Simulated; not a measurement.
**SnS2: band gap under strain**

Aim: follow the gap of SnS2 in the CdI2-type structure through these states: +4.4 % strain along x alone; +4.5 % strain along z alone; -3.9 % shear in the xy plane. The table at the end shows which levels were run.

The runs shown are made with an electronic-structure code. PAW datasets, plane waves. Spin-unpolarised throughout; all numbers are computed.

### 1 The system as given

The unstrained cell was relaxed with r2SCAN+rVV10; in each strained cell the atoms were relaxed again with r2SCAN+rVV10. Names of k-points are those of the unstrained zone, where strain can split equivalent points. First state: +4.4 % strain along x alone.

Space group C2/m (No. 12), monoclinic; a = 6.341 Å, b = 3.821 Å, c = 5.962 Å, β = 90.0° in the conventional setting, 24.07 Å³ an atom. Sn has 6 S at 2.56–2.62 Å; S has 3 Sn at 2.56–2.62 Å.

Coordinates:

```xyz
3
Lattice="3.8207 0.0000 0.0000 -1.9104 3.1703 0.0000 0.0000 0.0000 5.9618" Properties=species:S:1:pos:R:3 pbc="T T T"
Sn    0.0000    0.0000    0.0000
S     0.0000    2.1120    1.4392
S     1.9104    1.0583    4.5226
```

### 2 +4.4 % strain along x alone: PBE

The input, input.yaml:

```yaml
crystal:
  lattice:
    - [3.8207297952, 0.0, 0.0]
    - [-1.9103648976, 3.1703066624, 0.0]
    - [0.0, 0.0, 5.9617808746]
  atoms:
    - { symbol: Sn, position: [0.0, 0.0, 0.0] }
    - { symbol: S, position: [0.3330845049, 0.6661690098, 0.2413961548] }
    - { symbol: S, position: [0.6669154951, 0.3338309902, 0.7586038452] }
kpoints:
  mp_grid: { grid: [12, 12, 4] }
  band_path:
    path:
      - [0.0, 0.0, 0.0]
      - [0.5, 0.0, 0.0]
      - [0.3333333333, 0.3333333333, 0.0]
      - [0.0, 0.0, 0.5]
      - [0.5, 0.0, 0.5]
      - [0.3333333333, 0.3333333333, 0.5]
      - [0.0, -0.5, 0.25]
      - [0.083333, -0.041667, 0.0]
      - [0.0, 0.463542, 0.263021]
    npoints: 1
hamiltonian:
  xc: pbe
scf:
  occupations: { method: fermi_dirac, width: 0.02 }
  n_extra_bands: 4
output:
  forces: true
  stress: true
  eigenvalues: true
```

Launch:

```
$ dft run input.yaml --threads 4 --pin off --max-ram 3686MiB --backend cpu --events-out ev --progress --plain --runs-dir out
```

Log:

```text
Warning: RAYON_NUM_THREADS=4 ignored (pool sized by the plan → 4); use --threads N
scf.n_extra_bands = 4 over 13 filled bands (N_el = 26.0): the run solves 17 bands
Engine: dft, aarch64-unknown-linux-gnu
Pseudopotentials: kind: paw
Pseudopotential: Sn, paw, valence charge 14, recommended cutoff 420 eV (normal), Sn.paw
Pseudopotential: S, paw, valence charge 6, recommended cutoff 420 eV (normal), S.paw
Functional definition: PBE
  parameter kappa = 0.804
  parameter beta = 0.06672455060314922
  exchange = pbe_x(kappa = kappa, mu = beta*pi^2/3)
  correlation = pbe_c(beta = beta)
Crystal: 3 atoms, lattice volume = 72.214 Å³
Basis set: ecut = 420 eV, 1415 PW (Γ), exchange–correlation on 54×50×80 points (8 copies of the dense FFT grid, shifted against one another)
Bands: 17, of which v1, the nominal top of the filled ones, is band 13 counted from 1 (12 counted from 0)
Symmetry: 4 space group operations
Space group: C2/m (ITA 12), of the structure as read, at distance tolerance 4.2e-5 Å
k-points: 164 of 576
Non-local potential: Sn, projectors of the file, l = 0: 2, l = 1: 2, l = 2: 2, l = 3: 2
Non-local potential: S, projectors of the file, l = 0: 2, l = 1: 2, l = 2: 2
PAW form: soft (Blöchl's): semilocal exchange-correlation on the pseudo side does not see the compensation charge
PAW one-centre angular grid: Sn, 590 points (default); XC on 64 Gauss nodes
PAW one-centre angular grid: S, 110 points (default); XC on 64 Gauss nodes
Initial density: superposition of atomic densities (neutral atoms: chi_scale 0, normalization atom), corrected by the library's trained network
Initial wavefunctions: pseudopotential atomic-orbital guess
Functional: x = pbe(κ = 0.804, μ = 0.2195149727645171), c = pbe(β = 0.06672455060314922)
SCF iter   1: F=—  HF=-7829.429938 eV  |F-HF|=—  |Δ(HF+E_count)|=         —  Δρ=1.15e-3  dr2=5.57e-4  ethr=1.77e-3  ⟨swp⟩=6.6  Hψ=16846  notcnv=0
preconditioner: auto → Resta (q_TF=auto, 2.301 Å⁻¹)  ε∞=3.0  [insulator: Δε(μ)=1.130 eV  Ē_g=15.939 eV  σ=0.020 eV  W_gap=1.00  n_scr=22 (ndim 8)  ℏωp=22.3 eV  f_vac=0.036  D(μ)=0.00/eV (n_scr^D=0)  ε∞_Penn≈3.0]
SCF iter   2: F=—  HF=-7829.429414 eV  |F-HF|=—  |Δ(HF+E_count)|=   5.23e-4  Δρ=6.19e-4  dr2=1.94e-4  ethr=2.14e-6  ⟨swp⟩=2.0  Hψ=6490  notcnv=0
SCF iter   3: F=—  HF=-7829.429574 eV  |F-HF|=—  |Δ(HF+E_count)|=   1.60e-4  Δρ=2.59e-4  dr2=3.39e-5  ethr=7.48e-7  ⟨swp⟩=2.0  Hψ=5158  notcnv=0
SCF iter   4: F=—  HF=-7829.429553 eV  |F-HF|=—  |Δ(HF+E_count)|=   2.03e-5  Δρ=1.04e-4  dr2=6.71e-6  ethr=1.30e-7  ⟨swp⟩=2.9  Hψ=5140  notcnv=0
iter 5 did not close the SCF: its close was put off for the readings that it lacked (scf_convergence_deferred on its scf_iter line)
SCF iter   5: F=-7829.429553 eV  HF=-7829.429553 eV  |F-HF|=1.42e-7  |Δ(HF+E_count)|=   1.11e-7  Δρ=1.15e-5  dr2=9.50e-8  ethr=2.58e-8  ⟨swp⟩=2.0  Hψ=4920  notcnv=0
SCF iter   6: F=-7829.429554 eV  HF=-7829.429554 eV  |F-HF|=2.47e-8  |Δ(HF+E_count)|=   2.01e-7  Δρ=7.62e-6  dr2=3.08e-8  ethr=3.65e-10  ⟨swp⟩=3.0  Hψ=11625  notcnv=0
SCF 1 converged in 6 iterations: F = -7829.429554 eV  dr2 = 3.08e-8
NSCF: frozen V_eff on 9 k-points
SCF converged after 6 iterations
Free energy (F): -7829.429554 eV
Harris-Foulkes:  -7829.429554 eV  (|F-HF|=2.47e-8)
Internal energy: -7829.429554 eV  (E = F + TS)
E sigma→0 (E₀):  -7829.429554 eV
Fermi energy:    6.417405 eV
--- Per-component energies (eV) ---
  E_band       = -137.454731
  E_kinetic    = 399.585508
  E_local      = -1668.825803  (includes V_loc(G=0)·N_el)
  E_nonlocal   = 26.871882
  E_hartree    = 873.910258
  E_xc         = -574.293033
  E_vxc        = -268.168802  (∫ρ·V_xc dr)
  E_paw        = -5343.091673  (= ΣΔE_a)
  E_vpaw       = -374.743622  (= ΣTr[D̂ρ^β])
  E_aug_tail   = 0.000003  (compensation charges beyond the density's cutoff)
  E_ewald      = -1543.586696
  E_smearing   = -0.000000  (= −TS)
  E_closure    = 0.000000  (closes the sum)
  Σ components = -7829.429554   (vs F -7829.429554, Δ=0.00e0)
--- Forces (eV/Å), atoms counted from 1 ---
  atom   1  Sn     0.00000000     0.00000000     0.00000000
  atom   2  S      0.00000000     0.01906654     0.19769988
  atom   3  S      0.00000000    -0.01906654    -0.19769988
  max |Σ_I F_I| component: 0.00e0 eV/Å
--- Stress (GPa, compression-positive) ---
       -1.759435       0.000000       0.000000
        0.000000       1.522453       0.109855
        0.000000       0.109855       2.456205
  P = ⅓ Tr σ = 0.7397 GPa (7.397 kbar)
--- Band table (eV; the first three rows and the last of 164) ---
  k-point 0: bands = ["-15.2013", "-15.1871", "-15.1634", "-15.1448", "-15.1332", "-7.7772", "-5.8196", "0.4741", "4.9135", "5.0009", "5.1704", "5.3331", "5.8488", "7.3331", "9.0914", "10.6927", "11.2035"]
  k-point 1: bands = ["-15.2013", "-15.1871", "-15.1633", "-15.1448", "-15.1332", "-7.7155", "-5.9566", "0.8386", "4.8258", "4.8766", "5.1065", "5.2275", "5.3965", "7.9492", "9.1194", "10.5859", "11.0942"]
  k-point 2: bands = ["-15.2013", "-15.1871", "-15.1633", "-15.1448", "-15.1332", "-7.6453", "-6.0982", "1.2963", "4.1715", "4.8493", "4.9927", "5.2756", "5.4394", "8.3458", "9.1429", "10.4847", "10.9912"]
  k-point 163: bands = ["-15.2295", "-15.1979", "-15.1384", "-15.1381", "-15.1210", "-6.0966", "-5.4255", "-0.8941", "1.7407", "2.4178", "3.1059", "5.1696", "5.4650", "8.5751", "11.1578", "11.9330", "12.4966"]
```

Run time: 5.5 s. Hardware: 4 threads of Arm Neoverse N1, shared host; peak memory 0.46 GiB.

Gap with PBE: 1.10 eV, valence top at (0.08, -0.04, 0.00), conduction bottom at (0.00, 0.46, 0.26). Least direct gap: 1.48 eV.

Levels at the named points, in eV from the top of band v (v: the last filled band by count, c: the next):

```
point    v−1      v     c   c+1
    Γ  -0.52   0.00  1.48  3.24
    M  -0.90  -0.37  1.58  4.47
    K  -1.30  -1.19  2.03  6.79
    A  -0.58  -0.41  2.50  3.29
    L  -0.70  -0.63  1.42  4.68
    H  -0.42  -0.37  2.81  5.45
```

### 3 +4.4 % strain along x alone: r2SCAN

Edit input.yaml of step 2 so:

```diff
@@ -24,5 +24,5 @@
 hamiltonian:
-  xc: pbe
+  xc: r2scan
 scf:
-  occupations: { method: fermi_dirac, width: 0.02 }
+  occupations: { method: fixed }
   n_extra_bands: 4
@@ -32 +32,5 @@
   eigenvalues: true
+  write_density: true
+  write_potential: true
+  elf: true
+  volumetric_format: npy
```

Launch:

```
$ dft run input.yaml --threads 4 --pin off --max-ram 3686MiB --backend cpu --events-out ev --progress --plain --runs-dir out
```

Log, shortened:

```text
Warning: RAYON_NUM_THREADS=4 ignored (pool sized by the plan → 4); use --threads N
scf.n_extra_bands = 4 over 13 filled bands (N_el = 26.0): the run solves 17 bands
[...]
[... 1 set-up line as earlier in the session ...]
Pseudopotential: Sn, paw, valence charge 14, recommended cutoff 500 eV (meta_gga), Sn.paw
Pseudopotential: S, paw, valence charge 6, recommended cutoff 500 eV (meta_gga), S.paw
Functional definition: r2SCAN
[...]
Crystal: 3 atoms, lattice volume = 72.214 Å³
Basis set: ecut = 500 eV, 1813 PW (Γ), exchange–correlation on 120×108×180 points (64 copies of the dense FFT grid, shifted against one another)
Bands: 17, of which v1, the nominal top of the filled ones, is band 13 counted from 1 (12 counted from 0)
[... 2 set-up lines as earlier in the session ...]
k-points: 164 of 576
[...]
SCF iter   6: F=-7851.704194 eV  HF=-7851.704194 eV  |F-HF|=4.61e-8  |Δ(HF+E_count)|=   7.34e-7  Δρ=7.60e-6  dr2=8.72e-8  dr2_τ=3.75e-9  ethr=3.85e-10  ⟨swp⟩=11.8  Hψ=24939  notcnv=0
[...]
NSCF: frozen V_eff on 9 k-points
SCF converged after 6 iterations
Free energy (F): -7851.704194 eV
[...]
E sigma→0 (E₀):  -7851.704194 eV
Fermi energy:    5.594759 eV
[...]
--- Forces (eV/Å), atoms counted from 1 ---
  atom   1  Sn     0.00000000     0.00000000     0.00000000
  atom   2  S      0.00000000    -0.00210474    -0.03694721
  atom   3  S      0.00000000     0.00210474     0.03694721
[...]
--- Stress (GPa, compression-positive) ---
       -4.139817       0.000000       0.000000
        0.000000      -0.667220      -0.011302
        0.000000      -0.011303       0.380263
  P = ⅓ Tr σ = -1.4756 GPa (-14.756 kbar)
--- Band table (eV; the first three rows and the last of 164) ---
  k-point 0: bands = ["-16.1783", "-16.1619", "-16.1319", "-16.1140", "-16.1008", "-8.5946", "-6.5908", "0.1665", "4.6175", "4.7116", "4.8845", "5.0582", "5.5948", "7.4941", "9.3105", "10.8654", "11.3939"]
[...]
```

Wall time 15 s (4 threads of Arm Neoverse N1, shared host); peak memory 0.65 GiB.

Gap with r2SCAN: 1.38 eV, valence top at (0.08, -0.04, 0.00), conduction bottom at (0.00, 0.46, 0.26). Least direct gap: 1.90 eV.

Stress along x, y, z: -4.14, -0.67, 0.38 GPa (compression positive).

### 4 +4.4 % strain along x alone: HSE06

Edit input.yaml of step 3 so:

```diff
@@ -10,3 +10,3 @@
 kpoints:
-  mp_grid: { grid: [12, 12, 4] }
+  mp_grid: { grid: [6, 6, 4] }
   band_path:
@@ -24,3 +24,3 @@
 hamiltonian:
-  xc: r2scan
+  xc: hse06
 scf:
@@ -32,5 +32 @@
   eigenvalues: true
-  write_density: true
-  write_potential: true
-  elf: true
-  volumetric_format: npy
```

Launch:

```
$ dft run input.yaml --threads 4 --pin off --max-ram 3686MiB --backend cpu --events-out ev --progress --plain --runs-dir out
```

Log, shortened:

```text
Warning: output.stress: scf.convergence.dr2_threshold = 1e-7 eV (the SCF's general default) is looser than the 3e-10 eV advised for a printed stress (1e-10 eV for each atom of the cell: 3). What an SCF threshold leaves in a stress goes as its square root, and in the free energy as the [...]
Warning: output.stress: scf.exx.energy_threshold = 1e-6 eV is looser than the 3e-8 eV advised for a stress under a hybrid functional (1e-8 eV for each atom of the cell: 3). Every SCF of the exchange loop can meet its threshold on dr2 while the loop round them stops early: no threshold on [...]
Warning: RAYON_NUM_THREADS=4 ignored (pool sized by the plan → 4); use --threads N
scf.n_extra_bands = 4 over 13 filled bands (N_el = 26.0): the run solves 17 bands
[...]
[... 3 set-up lines as earlier in the session ...]
Functional definition: HSE06
[...]
davidson cushion auto → on  (no smearing: the cushion is to keep the highest requested band from converging to the state above it; pin scf.eigensolver.cushion to override)
[...]
NSCF: frozen V_eff on 9 k-points
hybrid SCF converged: 2 outer / 11 inner (+2 warm-up), last move |dexx| = 4.00e-7 eV, tail = 6.05e-9 eV
Stability not checked: this state was not tested for a lower state beside it, because the functional holds exact exchange (a hybrid, or Hartree-Fock), whose exchange loop this test does not read (fock_operator; see scf.lower_state_search)
Free energy (F): -7834.626935 eV
Frozen-core exchange: fock
[...]
E sigma→0 (E₀):  -7834.626935 eV
Fermi energy:    5.192996 eV
[...]
--- Forces (eV/Å), atoms counted from 1 ---
  atom   1  Sn     0.00000000     0.00000000     0.00000000
  atom   2  S      0.00000000    -0.01841936    -0.26768680
  atom   3  S      0.00000000     0.01841936     0.26768680
[...]
--- Stress (GPa, compression-positive) ---
       -5.034527       0.000000       0.000000
        0.000000      -1.664287      -0.120146
        0.000000      -0.120146      -0.485760
  P = ⅓ Tr σ = -2.3949 GPa (-23.949 kbar)
--- Band table (eV; the first three rows and the last of 47) ---
  k-point 0: bands = ["-17.7962", "-17.7804", "-17.7319", "-17.7118", "-17.6987", "-9.7362", "-7.6284", "-0.5762", "4.2563", "4.3533", "4.5601", "4.7408", "5.1930", "7.6088", "9.4007", "11.1511", "11.7055"]
[...]
```

It took 1.9 min on 4 threads of Arm Neoverse N1, shared host; peak memory 2.1 GiB.

HSE06 gives an indirect gap of 1.96 eV, from (0.08, -0.04, 0.00) to (0.00, 0.46, 0.26); the least direct gap is 2.42 eV.

### 5 +4.5 % strain along z alone: PBE

It is trigonal, P-3m1 (No. 164); conventional cell a = 3.661 Å, c = 6.228 Å, 24.09 Å³ an atom. Near Sn stand 6 S at 2.57 Å; near S stand 3 Sn at 2.57 Å.

The input, input.yaml:

```yaml
crystal:
  lattice:
    - [3.66075481, 0.0, 0.0]
    - [-1.830377405, 3.1703066624, 0.0]
    - [0.0, 0.0, 6.2276763016]
  atoms:
    - { symbol: Sn, position: [0.0, 0.0, 0.0] }
    - { symbol: S, position: [0.3333333333, 0.6666666667, 0.2358273795] }
    - { symbol: S, position: [0.6666666667, 0.3333333333, 0.7641726205] }
kpoints:
  mp_grid: { grid: [12, 12, 4] }
  band_path:
    path:
      - [0.0, 0.0, 0.0]
      - [0.5, 0.0, 0.0]
      - [0.3333333333, 0.3333333333, 0.0]
      - [0.0, 0.0, 0.5]
      - [0.5, 0.0, 0.5]
      - [0.3333333333, 0.3333333333, 0.5]
      - [0.0, -0.5, 0.25]
      - [0.0, 0.15625, -0.130208]
      - [0.0, 0.476562, 0.341146]
    npoints: 1
hamiltonian:
  xc: pbe
scf:
  occupations: { method: fermi_dirac, width: 0.02 }
  n_extra_bands: 4
output:
  forces: true
  stress: true
  eigenvalues: true
```

Launch:

```
$ dft run input.yaml --threads 4 --pin off --max-ram 3686MiB --backend cpu --events-out ev --progress --plain --runs-dir out
```

Log:

```text
Warning: RAYON_NUM_THREADS=4 ignored (pool sized by the plan → 4); use --threads N
scf.n_extra_bands = 4 over 13 filled bands (N_el = 26.0): the run solves 17 bands
[... 9 set-up lines as earlier in the session ...]
Crystal: 3 atoms, lattice volume = 72.277 Å³
Basis set: ecut = 420 eV, 1401 PW (Γ), exchange–correlation on 50×50×90 points (8 copies of the dense FFT grid, shifted against one another)
Bands: 17, of which v1, the nominal top of the filled ones, is band 13 counted from 1 (12 counted from 0)
Symmetry: 12 space group operations
Space group: P-3m1 (ITA 164), of the structure as read, at distance tolerance 4.2e-5 Å
k-points: 69 of 576
[... 8 set-up lines as earlier in the session ...]
SCF iter   1: F=—  HF=-7829.455977 eV  |F-HF|=—  |Δ(HF+E_count)|=         —  Δρ=1.15e-3  dr2=4.97e-4  ethr=1.77e-3  ⟨swp⟩=6.4  Hψ=7002  notcnv=0
preconditioner: auto → Resta (q_TF=auto, 2.301 Å⁻¹)  ε∞=2.9  [insulator: Δε(μ)=1.583 eV  Ē_g=16.051 eV  σ=0.020 eV  W_gap=1.00  n_scr=22 (ndim 8)  ℏωp=22.3 eV  f_vac=0.057  D(μ)=0.00/eV (n_scr^D=0)  ε∞_Penn≈2.9]
SCF iter   2: F=—  HF=-7829.455437 eV  |F-HF|=—  |Δ(HF+E_count)|=   5.40e-4  Δρ=6.29e-4  dr2=2.03e-4  ethr=1.91e-6  ⟨swp⟩=2.0  Hψ=2681  notcnv=0
SCF iter   3: F=—  HF=-7829.455575 eV  |F-HF|=—  |Δ(HF+E_count)|=   1.38e-4  Δρ=2.46e-4  dr2=2.67e-5  ethr=7.81e-7  ⟨swp⟩=2.0  Hψ=2104  notcnv=0
SCF iter   4: F=—  HF=-7829.455548 eV  |F-HF|=—  |Δ(HF+E_count)|=   2.76e-5  Δρ=9.71e-5  dr2=6.22e-6  ethr=1.03e-7  ⟨swp⟩=2.8  Hψ=2006  notcnv=0
iter 5 did not close the SCF: its close was put off for the readings that it lacked (scf_convergence_deferred on its scf_iter line)
SCF iter   5: F=-7829.455547 eV  HF=-7829.455547 eV  |F-HF|=2.41e-9  |Δ(HF+E_count)|=   1.18e-6  Δρ=1.09e-5  dr2=6.80e-8  ethr=2.39e-8  ⟨swp⟩=2.0  Hψ=2070  notcnv=0
SCF iter   6: F=-7829.455547 eV  HF=-7829.455547 eV  |F-HF|=4.89e-9  |Δ(HF+E_count)|=   3.13e-8  Δρ=3.14e-6  dr2=6.30e-9  ethr=2.62e-10  ⟨swp⟩=3.0  Hψ=4852  notcnv=0
SCF 1 converged in 6 iterations: F = -7829.455547 eV  dr2 = 6.30e-9
NSCF: frozen V_eff on 9 k-points
SCF converged after 6 iterations
Free energy (F): -7829.455547 eV
Harris-Foulkes:  -7829.455547 eV  (|F-HF|=4.89e-9)
Internal energy: -7829.455547 eV  (E = F + TS)
E sigma→0 (E₀):  -7829.455547 eV
Fermi energy:    6.364928 eV
--- Per-component energies (eV) ---
  E_band       = -139.118518
  E_kinetic    = 400.756407
  E_local      = -1775.637373  (includes V_loc(G=0)·N_el)
  E_nonlocal   = 27.031654
  E_hartree    = 926.315922
  E_xc         = -574.737216
  E_vxc        = -268.783607  (∫ρ·V_xc dr)
  E_paw        = -5343.364397  (= ΣΔE_a)
  E_vpaw       = -375.120783  (= ΣTr[D̂ρ^β])
  E_aug_tail   = 0.000003  (compensation charges beyond the density's cutoff)
  E_ewald      = -1489.820546
  E_smearing   = -0.000000  (= −TS)
  E_closure    = 0.000000  (closes the sum)
  Σ components = -7829.455547   (vs F -7829.455547, Δ=0.00e0)
--- Forces (eV/Å), atoms counted from 1 ---
  atom   1  Sn    -0.00000000    -0.00000000     0.00000000
  atom   2  S      0.00000000    -0.00000000     0.21777987
  atom   3  S      0.00000000     0.00000000    -0.21777987
  max |Σ_I F_I| component: 3.70e-17 eV/Å
--- Stress (GPa, compression-positive) ---
        2.571561       0.000000       0.000000
        0.000000       2.571561      -0.000000
        0.000000      -0.000000       2.221858
  P = ⅓ Tr σ = 2.4550 GPa (24.550 kbar)
--- Band table (eV; the first three rows and the last of 69) ---
  k-point 0: bands = ["-15.2211", "-15.2211", "-15.1785", "-15.1525", "-15.1525", "-7.9854", "-6.0620", "0.3330", "5.0609", "5.0609", "5.3933", "5.3933", "5.4500", "7.6562", "9.3712", "11.0723", "11.0723"]
  k-point 1: bands = ["-15.2211", "-15.2211", "-15.1784", "-15.1525", "-15.1525", "-7.9443", "-6.1568", "0.6357", "4.7209", "5.0384", "5.0384", "5.4278", "5.4278", "8.1875", "9.3915", "11.0018", "11.0018"]
  k-point 2: bands = ["-15.2211", "-15.2211", "-15.1784", "-15.1526", "-15.1526", "-7.8997", "-6.2531", "1.0066", "4.0674", "5.0193", "5.0193", "5.4590", "5.4590", "8.5768", "9.4077", "10.9338", "10.9338"]
  k-point 68: bands = ["-15.2429", "-15.2429", "-15.1528", "-15.1528", "-15.1281", "-5.5654", "-5.5654", "-1.3667", "1.8201", "1.8201", "2.2828", "5.2117", "5.2117", "8.5946", "11.2164", "11.2164", "12.9006"]
```

It took 2.8 s on 4 threads of Arm Neoverse N1, shared host; peak memory 0.39 GiB.

PBE gives an indirect gap of 1.54 eV, from (0.00, 0.16, -0.13) to (0.00, 0.48, 0.34); the least direct gap is 1.89 eV.

Band energies at the special points (eV, zero at the top of v, the last band that the electrons fill by count):

```
point    v−1      v     c   c+1
    Γ  -0.18  -0.13  2.08  3.79
    M  -0.69  -0.21  1.73  4.64
    K  -1.00  -1.00  2.38  6.89
    A  -0.12  -0.12  3.00  3.83
    L  -0.53  -0.39  1.57  4.84
    H  -0.37  -0.37  3.02  5.64
```

### 6 +4.5 % strain along z alone: r2SCAN

Edit input.yaml of step 5 so:

```diff
@@ -24,5 +24,5 @@
 hamiltonian:
-  xc: pbe
+  xc: r2scan
 scf:
-  occupations: { method: fermi_dirac, width: 0.02 }
+  occupations: { method: fixed }
   n_extra_bands: 4
```

Launch:

```
$ dft run input.yaml --threads 4 --pin off --max-ram 3686MiB --backend cpu --events-out ev --progress --plain --runs-dir out
```

Log, shortened:

```text
Warning: RAYON_NUM_THREADS=4 ignored (pool sized by the plan → 4); use --threads N
scf.n_extra_bands = 4 over 13 filled bands (N_el = 26.0): the run solves 17 bands
[...]
[... 4 set-up lines as earlier in the session ...]
[...]
Crystal: 3 atoms, lattice volume = 72.277 Å³
Basis set: ecut = 500 eV, 1847 PW (Γ), exchange–correlation on 108×108×192 points (64 copies of the dense FFT grid, shifted against one another)
Bands: 17, of which v1, the nominal top of the filled ones, is band 13 counted from 1 (12 counted from 0)
[... 2 set-up lines as earlier in the session ...]
k-points: 69 of 576
[...]
SCF iter   6: F=-7851.746755 eV  HF=-7851.746755 eV  |F-HF|=4.44e-8  |Δ(HF+E_count)|=   6.43e-7  Δρ=7.93e-6  dr2=9.26e-8  dr2_τ=4.14e-9  ethr=3.85e-10  ⟨swp⟩=7.5  Hψ=7071  notcnv=0
[...]
NSCF: frozen V_eff on 9 k-points
SCF converged after 6 iterations
Free energy (F): -7851.746755 eV
[...]
E sigma→0 (E₀):  -7851.746755 eV
Fermi energy:    5.289897 eV
[...]
--- Forces (eV/Å), atoms counted from 1 ---
  atom   1  Sn    -0.00000000    -0.00000000     0.00000000
  atom   2  S      0.00000000    -0.00000000    -0.03509926
  atom   3  S      0.00000000     0.00000000     0.03509926
[...]
--- Stress (GPa, compression-positive) ---
        0.498452       0.000000       0.000000
        0.000000       0.498452      -0.000000
        0.000000      -0.000000      -0.076987
  P = ⅓ Tr σ = 0.3066 GPa (3.066 kbar)
--- Band table (eV; the first three rows and the last of 69) ---
  k-point 0: bands = ["-16.1977", "-16.1977", "-16.1453", "-16.1214", "-16.1214", "-8.8098", "-6.8452", "0.0151", "4.7699", "4.7699", "5.1144", "5.1144", "5.1788", "7.8460", "9.6265", "11.2564", "11.2564"]
[...]
```

Wall time 6.3 s (4 threads of Arm Neoverse N1, shared host); peak memory 0.55 GiB.

The r2SCAN gap is 1.87 eV and indirect ((0.00, 0.16, -0.13) to (0.00, 0.48, 0.34)), with 2.21 eV as the least direct one.

Stress along x, y, z: 0.50, 0.50, -0.08 GPa (compression positive).

(Continued in part 2 of 2.)
